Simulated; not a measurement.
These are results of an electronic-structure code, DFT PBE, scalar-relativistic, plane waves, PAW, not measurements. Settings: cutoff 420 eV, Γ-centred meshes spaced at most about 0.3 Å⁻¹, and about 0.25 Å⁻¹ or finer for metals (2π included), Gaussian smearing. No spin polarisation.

Temperature and zero-point effects are left out.

Two relaxed structures of Hf₄N:

A.

```
CELL_PARAMETERS angstrom
1.60581 0.92712 10.36651
-1.60581 0.92712 10.36651
0.00000 -1.85424 10.36651
ATOMIC_POSITIONS crystal
Hf 0.62508 0.62508 0.62508
Hf 0.20744 0.20744 0.20744
Hf 0.79256 0.79256 0.79256
Hf 0.37492 0.37492 0.37492
N 0.00000 0.00000 0.00000
```

B.

```
CELL_PARAMETERS angstrom
4.51227 0.00000 0.00000
0.00000 4.51227 0.00000
0.00000 0.00000 4.51227
ATOMIC_POSITIONS crystal
Hf 0.50000 0.00000 0.00000
Hf 0.00000 0.50000 0.00000
Hf 0.00000 0.00000 0.50000
Hf 0.50000 0.50000 0.50000
N 0.00000 0.00000 0.00000
```

Task: Which form is favoured at zero pressure, and by what margin per atom?

Result: B is lower, by 6 meV/atom. A has space group R-3m (No. 166), 18.5 Å³/atom and no gap on its mesh; B has space group Pm-3m (No. 221), 18.4 Å³/atom and no gap. In A, Hf on its first site has 3 N at 2.26 Å and 12 Hf at 3.18–3.21 Å; around Hf on its second site lie 12 Hf at 3.14–3.21 Å; N has 6 Hf at 2.26 Å. In B, Hf on a site of symmetry 4/mmm is surrounded by 2 N at 2.26 Å and 12 Hf at 3.19 Å; Hf on a site of symmetry m-3m has 12 Hf at 3.19 Å; around N lie 6 Hf at 2.26 Å. Both come from invented guesses. The lowest form computed isn't among them: it has space group Cmce (No. 64), 18.7 Å³/atom and lies 63 meV/atom below the best shown. Checks on B: no imaginary mode at Γ (other wave vectors untested).

The k mesh leaves some 4 meV/atom of noise in the energy of each metallic cell. Spin–orbit coupling, which can matter for Hf, is left out. Cells relaxed within their symmetry can be saddle points. Some types were kept out of the candidates beforehand, so the set may lack a known form.
